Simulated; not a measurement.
An input:

```yaml
crystal:
  lattice:
    - [0.0, 3.4734667056, 3.4734667056]
    - [3.4734667056, 0.0, 3.4734667056]
    - [3.4734667056, 3.4734667056, 0.0]
  atoms:
    - { symbol: Mg, position: [0.125, 0.125, 0.125] }
    - { symbol: Mg, position: [0.875, 0.875, 0.875] }
hamiltonian:
  xc: revpbe
  pseudopotentials:
    kind: paw
    paw:
      Mg: "pseudopotentials/Mg.paw"
basis:
  ecutwfc: 420
  fft_grid_basis: typed
kpoints:
  mp_grid: { grid: [13, 13, 13], shift: [0, 0, 0] }
magnetization:
  spin_polarized: false
scf:
  occupations: { method: fermi_dirac, width: 0.1 }
```

Output

```
Engine: dft, aarch64-unknown-linux-gnu
Pseudopotentials: kind: paw
Pseudopotential: Mg, paw, valence charge 10, recommended cutoff 420 eV (normal) 
Functional definition: revPBE
  parameter kappa = 1.245
  parameter beta = 0.06672455060314922
  exchange = pbe_x(kappa = kappa, mu = beta*pi^2/3)
  correlation = pbe_c(beta = beta)
Crystal: 2 atoms, lattice volume = 83.815 Å³
Basis set: ecut = 420 eV, 1639 PW (Γ)
Bands: 14, of which v1, the nominal top of the filled ones, is band 10 counted from 1 (9 counted from 0)
Symmetry: 48 space group operations
Space group: Fd-3m (ITA 227), of the structure as read, at distance tolerance 4.4e-5 Å
k-points: 84 of 2197
Non-local potential: Mg, projectors of the file, l = 0: 3, l = 1: 2, l = 2: 1
PAW form: soft (Blöchl's): semilocal exchange-correlation on the pseudo side does not see the compensation charge
PAW frozen core: Mg, regenerated for the run's functional, and the local potential with it (the file was generated under x = pbe(κ = 0.804, μ = 0.2195149727645171), c = pbe(β = 0.06672455060314922))
PAW one-centre angular grid: Mg, 110 points (default); XC on 64 Gauss nodes
Initial density: superposition of atomic densities (neutral atoms: chi_scale 0, normalization atom), corrected by the library's trained network
Initial wavefunctions: pseudopotential atomic-orbital guess
Functional: x = revpbe(κ = 1.245, μ = 0.2195149727645171), c = pbe(β = 0.06672455060314922)
SCF iter   1: F=—  HF=-3850.183992 eV  |F-HF|=—  |Δ(HF+E_count)|=         —  Δρ=1.92e-3  dr2=3.21e-3  ethr=1.77e-3  ⟨swp⟩=5.7  Hψ=6271  notcnv=0
SCF iter   2: F=—  HF=-3850.183288 eV  |F-HF|=—  |Δ(HF+E_count)|=   7.04e-4  Δρ=9.53e-4  dr2=1.50e-3  ethr=1.60e-5  ⟨swp⟩=2.4  Hψ=2712  notcnv=0
SCF iter   3: F=—  HF=-3850.183468 eV  |F-HF|=—  |Δ(HF+E_count)|=   1.80e-4  Δρ=4.31e-4  dr2=4.77e-4  ethr=7.48e-6  ⟨swp⟩=2.0  Hψ=1274  notcnv=0
SCF iter   4: F=—  HF=-3850.183356 eV  |F-HF|=—  |Δ(HF+E_count)|=   1.12e-4  Δρ=1.26e-4  dr2=1.36e-5  ethr=2.38e-6  ⟨swp⟩=2.0  Hψ=1343  notcnv=0
SCF iter   5: F=—  HF=-3850.183418 eV  |F-HF|=—  |Δ(HF+E_count)|=   6.21e-5  Δρ=3.57e-5  dr2=2.40e-6  ethr=6.78e-8  ⟨swp⟩=2.0  Hψ=1394  notcnv=0
SCF iter   6: F=-3850.183423 eV  HF=-3850.183423 eV  |F-HF|=9.57e-8  |Δ(HF+E_count)|=   4.79e-6  Δρ=6.11e-6  dr2=3.77e-8  ethr=5.00e-10  ⟨swp⟩=1.4  Hψ=2942  notcnv=0
SCF 1 converged in 6 iterations: F = -3850.183423 eV  dr2 = 3.77e-8
SCF converged after 6 iterations
Free energy (F): -3850.183423 eV
Harris-Foulkes:  -3850.183423 eV  (|F-HF|=9.57e-8)
Internal energy: -3850.137244 eV  (E = F + TS)
E sigma→0 (E₀):  -3850.160333 eV
Entropy (-TS):   -0.046180 eV (-23.090 meV/atom)
Fermi energy:    1.732207 eV
--- Per-component energies (eV) ---
  E_band       = -798.104889
  E_kinetic    = 146.185515
  E_local      = -3847.111316  (includes V_loc(G=0)·N_el)
  E_nonlocal   = 192.845175
  E_hartree    = 1418.358164
  E_xc         = -54.089404
  E_vxc        = -69.436483  (∫ρ·V_xc dr)
  E_paw        = -589.709894  (= ΣΔE_a)
  E_vpaw       = -57.296781  (= ΣTr[D̂ρ^β])
  E_aug_tail   = -0.000009  (compensation charges beyond the density's cutoff)
  E_ewald      = -1116.578748
  E_core_change = -0.036727  (= ΣΔE_core)
  E_smearing   = -0.046180  (= −TS)
  E_closure    = -0.000000  (closes the sum)
  Σ components = -3850.183423   (vs F -3850.183423, Δ=0.00e0)
```

The run behind this (2 atoms in its input) needed 2.2 s (wall time) on 2 threads (processor not recorded). The program was a development build.
